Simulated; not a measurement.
# TeMoS: the cost of one run

Program: an electronic-structure code. PAW datasets, plane waves. No spin polarisation. The prototype was imposed, so other structures may be more stable.

### Step 1. The cell

The unstrained cell was relaxed with r2SCAN; in each strained cell the atoms were relaxed again with r2SCAN. Names of k-points are those of the unstrained zone, where strain can split equivalent points. First state: no strain.

In-plane lattice: a = 3.341 Å, b = 3.341 Å, γ = 120.0°; thickness between the outer nuclei 3.42 Å. Mo has 3 S at 2.41 Å and 3 Te at 2.77 Å; S has 3 Mo at 2.41 Å; Te has 3 Mo at 2.77 Å.

Coordinates:

```xyz
3
Lattice="3.3412 0.0000 0.0000 -1.6706 2.8936 0.0000 0.0000 0.0000 30.5503" Properties=species:S:1:pos:R:3 pbc="T T F"
Mo    0.0000    0.0000    9.1805
S     0.0000    1.9291   10.6210
Te    1.6706    0.9645    7.1985
```
Two periodic directions, a and b.

### Step 2. No strain: PBE

File input.yaml:

```yaml
crystal:
  lattice:
    - [3.341216163, 0.0, 0.0]
    - [-1.6706080815, 2.8935780767, 0.0]
    - [0.0, 0.0, 30.5502953008]
  atoms:
    - { symbol: Mo, position: [0.0, 0.0, 0.300504714] }
    - { symbol: S, position: [0.3333333333, 0.6666666667, 0.3476552986] }
    - { symbol: Te, position: [0.6666666667, 0.3333333333, 0.2356284987] }
  periodic: [true, true, false]
kpoints:
  mp_grid: { grid: [12, 12, 1] }
  band_path:
    path:
      - [0.0, 0.0, 0.0]
      - [0.5, 0.0, 0.0]
      - [0.3333333333, 0.3333333333, 0.0]
      - [0.3, 0.3, 0.0]
      - [0.268229, 0.268229, 0.0]
    npoints: 1
hamiltonian:
  xc: pbe
scf:
  occupations: { method: fermi_dirac, width: 0.02 }
  n_extra_bands: 4
output:
  forces: true
  stress: true
  eigenvalues: true
```

Started as:

```sh
$ dft run input.yaml --threads 4 --pin off --max-ram 5529MiB --backend cpu --events-out ev --progress --plain --runs-dir out
```

What time and memory should one allow on 4 threads of Arm Neoverse V1, shared host?

About 5.1 s, with a peak of 0.6 GiB.
